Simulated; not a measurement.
input.yaml

```yaml
crystal:
  lattice:
    - [2.5307547991, 0.0, 0.0]
    - [0.0, 2.5307547991, 0.0]
    - [0.0, 0.0, 2.5307547991]
  atoms:
    - { symbol: Os, position: [0.0, 0.0, 0.0] }
hamiltonian:
  xc: pbesol
  pseudopotentials:
    kind: paw
    paw:
      Os: "pseudopotentials/Os.paw"
basis:
  ecutwfc: 420
  fft_grid_basis: typed
kpoints:
  mp_grid: { grid: [20, 20, 20], shift: [0, 0, 0] }
magnetization:
  spin_polarized: false
scf:
  occupations: { method: fermi_dirac, width: 0.1 }
output:
  write_density: true
  write_potential: true
  elf: true
  volumetric_format: npy
```

Output

```
Warning: the record states the generating functional pbe (its physics header spells it `PBE`), which answers neither for hamiltonian.xc's functional nor for the pbesol family's — results may be inconsistent (PPs are generated against a specific XC)
Engine: dft, aarch64-unknown-linux-gnu
Pseudopotentials: kind: paw
Pseudopotential: Os, paw, valence charge 16, recommended cutoff 420 eV (normal) 
Functional definition: PBEsol
  exchange = pbesol_x
  correlation = pbesol_c
Crystal: 1 atoms, lattice volume = 16.209 Å³
Basis set: ecut = 420 eV, 305 PW (Γ)
Bands: 12, of which v1, the nominal top of the filled ones, is band 8 counted from 1 (7 counted from 0)
Symmetry: 48 space group operations
Space group: Pm-3m (ITA 221), of the structure as read, at distance tolerance 2.5e-5 Å
k-points: 286 of 8000
Non-local potential: Os, projectors of the file, l = 0: 3, l = 1: 2, l = 2: 2, l = 3: 1
PAW form: soft (Blöchl's): semilocal exchange-correlation on the pseudo side does not see the compensation charge
PAW frozen core: Os, regenerated for the run's functional, and the local potential with it (the file was generated under x = pbe(κ = 0.804, μ = 0.2195149727645171), c = pbe(β = 0.06672455060314922))
PAW one-centre angular grid: Os, 590 points (default); XC on 64 Gauss nodes
Initial density: superposition of atomic densities (neutral atoms: chi_scale 0, normalization atom), corrected by the library's trained network
Initial wavefunctions: pseudopotential atomic-orbital guess
Functional: x = pbesol(κ = 0.804, μ = 0.12345679012345678), c = pbesol(β = 0.046)
SCF iter   1: F=—  HF=-11249.442286 eV  |F-HF|=—  |Δ(HF+E_count)|=         —  Δρ=3.18e-3  dr2=6.72e-4  ethr=1.77e-3  ⟨swp⟩=5.0  Hψ=17639  notcnv=0
SCF iter   2: F=—  HF=-11249.442418 eV  |F-HF|=—  |Δ(HF+E_count)|=   1.32e-4  Δρ=1.90e-3  dr2=2.64e-4  ethr=4.20e-6  ⟨swp⟩=1.9  Hψ=6631  notcnv=0
SCF iter   3: F=—  HF=-11249.442687 eV  |F-HF|=—  |Δ(HF+E_count)|=   2.68e-4  Δρ=2.82e-4  dr2=1.36e-5  ethr=1.65e-6  ⟨swp⟩=2.0  Hψ=3842  notcnv=0
SCF iter   4: F=—  HF=-11249.442678 eV  |F-HF|=—  |Δ(HF+E_count)|=   9.20e-6  Δρ=6.92e-5  dr2=1.74e-7  ethr=8.49e-8  ⟨swp⟩=2.7  Hψ=5650  notcnv=0
iter 5 did not close the SCF: its close was put off for the readings that it lacked (scf_convergence_deferred on its scf_iter line)
SCF iter   5: F=-11249.442678 eV  HF=-11249.442678 eV  |F-HF|=1.02e-9  |Δ(HF+E_count)|=   9.73e-8  Δρ=1.05e-5  dr2=4.37e-9  ethr=1.09e-9  ⟨swp⟩=2.0  Hψ=4588  notcnv=0
SCF iter   6: F=-11249.442678 eV  HF=-11249.442678 eV  |F-HF|=3.64e-12  |Δ(HF+E_count)|=   2.01e-9  Δρ=1.03e-6  dr2=7.24e-11  ethr=2.73e-11  ⟨swp⟩=1.1  Hψ=10380  notcnv=0
SCF 1 converged in 6 iterations: F = -11249.442678 eV  dr2 = 7.24e-11
SCF converged after 6 iterations
Free energy (F): -11249.442678 eV
Harris-Foulkes:  -11249.442678 eV  (|F-HF|=3.64e-12)
Internal energy: -11249.395863 eV  (E = F + TS)
E sigma→0 (E₀):  -11249.419270 eV
Entropy (-TS):   -0.046814 eV (-46.814 meV/atom)
Fermi energy:    21.716866 eV
--- Per-component energies (eV) ---
  E_band       = -128.466227
  E_kinetic    = 562.882777
  E_local      = -1009.302506  (includes V_loc(G=0)·N_el)
  E_nonlocal   = 2.435604
  E_hartree    = 405.256916
  E_xc         = -264.180886
  E_vxc        = -282.375248  (∫ρ·V_xc dr)
  E_paw        = -8880.325256  (= ΣΔE_a)
  E_vpaw       = -212.620392  (= ΣTr[D̂ρ^β])
  E_aug_tail   = -0.000074  (compensation charges beyond the density's cutoff)
  E_ewald      = -2066.410370
  E_core_change = 0.247933  (= ΣΔE_core)
  E_smearing   = -0.046814  (= −TS)
  E_closure    = 0.000000  (closes the sum)
  Σ components = -11249.442678   (vs F -11249.442678, Δ=0.00e0)
--- Band table (eV; the first three rows and the last of 286) ---
  k-point 0: bands = ["-64.6613", "-23.5643", "-23.5643", "-23.5643", "11.9756", "15.5177", "15.5177", "24.1138", "24.1138", "24.1138", "36.9948", "36.9948"]
  k-point 1: bands = ["-64.6593", "-23.5928", "-23.5619", "-23.5619", "12.0610", "15.5371", "15.6050", "23.9983", "23.9983", "24.1221", "36.4867", "37.1652"]
  k-point 2: bands = ["-64.6536", "-23.6752", "-23.5551", "-23.5551", "12.3052", "15.5939", "15.8692", "23.6781", "23.6781", "24.1466", "35.3154", "37.6459"]
  k-point 285: bands = ["-64.4257", "-24.3951", "-24.3951", "-24.3951", "16.2336", "16.2336", "16.2336", "26.8733", "26.8733", "29.7444", "33.0722", "33.0722"]
```

Timing: the run behind this needed 2.1 s of wall time on 2 threads of Arm Neoverse V1. The host was shared, so the time is rough. The program was a development build.
